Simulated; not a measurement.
input.yaml

```yaml
crystal:
  lattice:
    - [2.6717143674, 0.0, 0.0]
    - [0.0, 2.6717143674, 0.0]
    - [0.0, 0.0, 2.6717143674]
  atoms:
    - { symbol: Ti, position: [0.0, 0.0, 0.0] }
hamiltonian:
  xc: revpbe
  pseudopotentials:
    kind: paw
    paw:
      Ti: "pseudopotentials/Ti.paw"
basis:
  ecutwfc: 420
  fft_grid_basis: typed
kpoints:
  mp_grid: { grid: [12, 12, 12], shift: [0, 0, 0] }
magnetization:
  spin_polarized: false
scf:
  occupations: { method: fermi_dirac, width: 0.1 }
relax:
  max_steps: 60
  f_tol: 0.01
  cell: {}
```

Output

```
Engine: dft, aarch64-unknown-linux-gnu
Pseudopotentials: kind: paw
Pseudopotential: Ti, paw, valence charge 12, recommended cutoff 420 eV (normal) 
Functional definition: revPBE
  parameter kappa = 1.245
  parameter beta = 0.06672455060314922
  exchange = pbe_x(kappa = kappa, mu = beta*pi^2/3)
  correlation = pbe_c(beta = beta)
Crystal: 1 atoms, lattice volume = 19.071 Å³
Basis set: ecut = 420 eV, 365 PW (Γ), exchange–correlation on 36×36×36 points (8 copies of the dense FFT grid, shifted against one another)
Bands: 10, of which v1, the nominal top of the filled ones, is band 6 counted from 1 (5 counted from 0)
Symmetry: 48 space group operations
Space group: Pm-3m (ITA 221), of the structure as read, at distance tolerance 2.7e-5 Å
k-points: 84 of 1728
Non-local potential: Ti, projectors of the file, l = 0: 3, l = 1: 2, l = 2: 3, l = 3: 1
PAW form: soft (Blöchl's): semilocal exchange-correlation on the pseudo side does not see the compensation charge
PAW frozen core: Ti, regenerated for the run's functional, and the local potential with it (the file was generated under x = pbe(κ = 0.804, μ = 0.2195149727645171), c = pbe(β = 0.06672455060314922))
PAW one-centre angular grid: Ti, 590 points (default); XC on 64 Gauss nodes
Initial density: superposition of atomic densities (neutral atoms: chi_scale 0, normalization atom), corrected by the library's trained network
Initial wavefunctions: pseudopotential atomic-orbital guess
Functional: x = revpbe(κ = 1.245, μ = 0.2195149727645171), c = pbe(β = 0.06672455060314922)
SCF iter   1: F=—  HF=-2501.978005 eV  |F-HF|=—  |Δ(HF+E_count)|=         —  Δρ=6.09e-3  dr2=6.10e-3  ethr=1.77e-3  ⟨swp⟩=4.7  Hψ=4613  notcnv=0
SCF iter   2: F=—  HF=-2501.976804 eV  |F-HF|=—  |Δ(HF+E_count)|=   1.20e-3  Δρ=2.36e-3  dr2=7.45e-4  ethr=5.08e-5  ⟨swp⟩=2.0  Hψ=1708  notcnv=0
SCF iter   3: F=—  HF=-2501.976788 eV  |F-HF|=—  |Δ(HF+E_count)|=   1.57e-5  Δρ=5.70e-4  dr2=2.87e-5  ethr=6.20e-6  ⟨swp⟩=2.0  Hψ=1015  notcnv=0
SCF iter   4: F=—  HF=-2501.976895 eV  |F-HF|=—  |Δ(HF+E_count)|=   1.07e-4  Δρ=6.47e-5  dr2=7.05e-7  ethr=2.39e-7  ⟨swp⟩=2.0  Hψ=1043  notcnv=0
iter 5 did not close the SCF: its close was put off for the readings that it lacked (scf_convergence_deferred on its scf_iter line)
SCF iter   5: F=-2501.976895 eV  HF=-2501.976895 eV  |F-HF|=2.42e-8  |Δ(HF+E_count)|=   3.09e-7  Δρ=1.47e-5  dr2=3.39e-8  ethr=5.88e-9  ⟨swp⟩=3.0  Hψ=1393  notcnv=0
SCF iter   6: F=-2501.976895 eV  HF=-2501.976895 eV  |F-HF|=4.51e-10  |Δ(HF+E_count)|=   6.98e-9  Δρ=1.84e-6  dr2=5.85e-10  ethr=2.83e-10  ⟨swp⟩=2.0  Hψ=2695  notcnv=0
SCF 1 converged in 6 iterations: F = -2501.976895 eV  dr2 = 5.85e-10
relax step   1: F+E_penalty+E_count = -2501.97689502 eV  Δ(F+E_penalty+E_count) = +0.000e0 eV  max|allowed force component| = 0.000e0 eV/Å  Δτ_max = 0.0000 Å  P = -0.253 GPa  Ω = 19.071 Å³  (6 SCF iters, dr2 threshold 1.00e-7 eV, accepted)
Crystal: 1 atoms, lattice volume = 19.003 Å³
Initial density: handed on by an earlier stage of this run
Initial wavefunctions: those handed on with the density
iter 1 solved again at ethr=3.12e-9 eV; its pass at ethr=3.10e-3 eV (dr2=3.74e-7 eV) is discarded
SCF iter   1: F=—  HF=-2501.976863 eV  |F-HF|=—  |Δ(HF+E_count)|=         —  Δρ=6.86e-5  dr2=1.95e-7  ethr=3.12e-9  ⟨swp⟩=2.0  Hψ=5768  notcnv=0
SCF iter   2: F=—  HF=-2501.976956 eV  |F-HF|=—  |Δ(HF+E_count)|=   9.26e-5  Δρ=3.69e-5  dr2=8.16e-8  ethr=8.33e-10  ⟨swp⟩=2.1  Hψ=2867  notcnv=0
SCF iter   3: F=-2501.976956 eV  HF=-2501.976956 eV  |F-HF|=9.71e-8  |Δ(HF+E_count)|=   2.82e-7  Δρ=2.34e-5  dr2=9.99e-8  ethr=6.80e-10  ⟨swp⟩=4.0  Hψ=2463  notcnv=0
SCF 2 converged in 3 iterations: F = -2501.976956 eV  dr2 = 9.99e-8
relax step   2: F+E_penalty+E_count = -2501.97695617 eV  Δ(F+E_penalty+E_count) = -6.115e-5 eV  max|allowed force component| = 0.000e0 eV/Å  Δτ_max = 0.0000 Å  P = +0.008 GPa  Ω = 19.003 Å³  energy of the carried Pulay correction = +9.093e-6 eV  (3 SCF iters, dr2 threshold 1.00e-7 eV, accepted)
Initial wavefunctions: pseudopotential atomic-orbital guess (no wavefunctions were taken with the density)
iter 1 solved again at ethr=7.30e-9 eV; its pass at ethr=3.10e-3 eV (dr2=8.76e-7 eV) is discarded
SCF iter   1: F=—  HF=-2501.976853 eV  |F-HF|=—  |Δ(HF+E_count)|=         —  Δρ=2.34e-5  dr2=9.45e-8  ethr=7.30e-9  ⟨swp⟩=3.1  Hψ=6957  notcnv=0
SCF iter   2: F=—  HF=-2501.976945 eV  |F-HF|=—  |Δ(HF+E_count)|=   9.19e-5  Δρ=7.88e-6  dr2=9.95e-9  ethr=7.88e-10  ⟨swp⟩=2.0  Hψ=1357  notcnv=0
SCF iter   3: F=—  HF=-2501.976945 eV  |F-HF|=—  |Δ(HF+E_count)|=   3.41e-9  Δρ=1.86e-6  dr2=1.11e-10  ethr=8.29e-11  ⟨swp⟩=2.8  Hψ=1425  notcnv=0
SCF iter   4: F=—  HF=-2501.976945 eV  |F-HF|=—  |Δ(HF+E_count)|=  2.10e-10  Δρ=3.94e-7  dr2=1.12e-11  ethr=1.00e-12  ⟨swp⟩=5.0  Hψ=3029  notcnv=0
SCF iter   5: F=-2501.976945 eV  HF=-2501.976945 eV  |F-HF|=1.82e-12  |Δ(HF+E_count)|=  6.37e-12  Δρ=1.97e-7  dr2=3.02e-12  ethr=1.00e-12  ⟨swp⟩=4.0  Hψ=2616  notcnv=0
SCF 3 converged in 5 iterations: F = -2501.976945 eV  dr2 = 3.02e-12
relax step   3: F+E_penalty+E_count = -2501.97694456 eV  Δ(F+E_penalty+E_count) = +1.161e-5 eV  max|allowed force component| = 0.000e0 eV/Å  Δτ_max = 0.0000 Å  P = +0.010 GPa  Ω = 19.003 Å³  stress off target by 9.69e-3 GPa  SCF on the basis re-selected at this cell (its energy is not comparable with the rows above)  (5 SCF iters)
basis re-selected at this cell: Δ(F+E_penalty+E_count) = +1.161e-5 eV, ΔP = +0.001 GPa vs the last step (what re-selecting the basis moved, of the pressure what is left beyond the Pulay correction that the steps carried, after the strain that the cell walked since its last selection, with what the two solves' SCF thresholds leave and, on support functions, any second-order correction that the steps lacked; it is no measure of the basis error at this ecutwfc). This SCF's stress stands 9.69e-3 GPa from its target on what of the cell is left free (relax.cell.stress_tol is 5.00e-2 GPa) and its largest allowed force component is 0.00e0 eV/Å (relax.f_tol is 1.00e-2 eV/Å): within both
SCF converged after 5 iterations
Free energy (F): -2501.976945 eV
Harris-Foulkes:  -2501.976945 eV  (|F-HF|=1.82e-12)
Internal energy: -2501.899404 eV  (E = F + TS)
E sigma→0 (E₀):  -2501.938174 eV
Entropy (-TS):   -0.077541 eV (-77.541 meV/atom)
Fermi energy:    11.930568 eV
--- Per-component energies (eV) ---
  E_band       = -172.165975
  E_kinetic    = 273.283615
  E_local      = -905.553061  (includes V_loc(G=0)·N_el)
  E_nonlocal   = 9.412475
  E_hartree    = 372.160666
  E_xc         = -97.078945
  E_vxc        = -121.210821  (∫ρ·V_xc dr)
  E_paw        = -1051.744665  (= ΣΔE_a)
  E_vpaw       = -172.419596  (= ΣTr[D̂ρ^β])
  E_aug_tail   = 0.000119  (compensation charges beyond the density's cutoff)
  E_ewald      = -1102.341813
  E_core_change = -0.037795  (= ΣΔE_core)
  E_smearing   = -0.077541  (= −TS)
  E_closure    = -0.000000  (closes the sum)
  Σ components = -2501.976945   (vs F -2501.976945, Δ=0.00e0)
--- Forces (eV/Å), atoms counted from 1 ---
  atom   1  Ti     0.00000000     0.00000000    -0.00000000
  max |Σ_I F_I| component: 3.90e-32 eV/Å
--- Stress (GPa, compression-positive) ---
        0.009692      -0.000000       0.000000
       -0.000000       0.009692      -0.000000
        0.000000      -0.000000       0.009692
  P = ⅓ Tr σ = 0.0097 GPa (0.097 kbar)
--- Relaxed structure (2 steps of the walk, 2 accepted, 1 SCFs on fresh bases) ---
  F+E_penalty+E_count = -2501.97694456 eV   max|allowed force component| = 0.000e0 eV/Å   (the final SCF, on the basis selected at the relaxed cell)
  cell:  # Å, volume = 19.0028 Å³
    - [2.6685349030048857, -4.81482486096809e-35, -4.81482486096809e-35]
    - [-4.81482486096809e-35, 2.6685349030048857, 8.024708101613482e-36]
    - [-4.81482486096809e-35, 8.024708101613482e-36, 2.6685349030048857]
  atoms:
    - { symbol: Ti, position: [0.0, 0.0, 0.0] }
```

The revPBE relaxation behind this took 1.8 s of wall time on 2 threads (processor not recorded). The program was a development build.
